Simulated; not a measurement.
Phonon dispersion of SnS2

Level of theory: DFT PBE, scalar-relativistic, plane waves, PAW. Settings: 420 eV plane-wave cutoff, Γ-centred 8×8×4 mesh, fixed occupations. No spin polarisation. Phonons by linear response, acoustic sum rule imposed.

Equilibrium structure at this level:
```xyz
3
Lattice="3.7867 0.0000 0.0000 0.0000 3.7867 0.0000 0.0000 0.0000 6.8411" Properties=species:S:1:pos:R:3 pbc="T T T"
Sn    0.0000    0.0000    0.0000
S     0.0000    1.8934    1.5383
S     1.8934    0.0000    5.3027
```

The structure comes from a generated guess, relaxed at this level; another structure or a mixture of phases may lie lower. Spin–orbit coupling is left out, which matters for heavy elements. The q mesh is coarse, so values between its points are rough. No dispersion correction is applied, so modes and constants that involve weak contacts between layers, chains or molecules come out too soft.

Force constants from linear response on a 2×2×1 q mesh.

Question: Is the structure dynamically stable on this mesh?

Answer: Yes, on this mesh: no mode is imaginary. Between the mesh points the interpolation dips to 27i cm⁻¹.

Question: Give the frequencies (cm⁻¹; i marks imaginary ones) at the irreducible q points, in fractions of the reciprocal vectors, the Γ row without the LO field.

Answer:
```
                  q  star                         frequencies
  0.000 0.000 0.000     1         0 0 0 88 88 294 294 301 366
 0.000 -0.500 0.000     2    33 58 75 105 170 289 311 313 349
-0.500 -0.500 0.000     1  69 114 133 133 161 305 305 322 323
```

Run time: the PBE phonon run behind this took 7.1 min of wall time on one thread of Arm Neoverse V1, with a peak memory of 1.1 GiB. Command: `dft run input.yaml --threads 1 --pin off --max-ram 2560MiB --backend cpu --events-out ev --progress --plain --runs-dir out`. The host was shared, so the time is rough. The program was a development build.
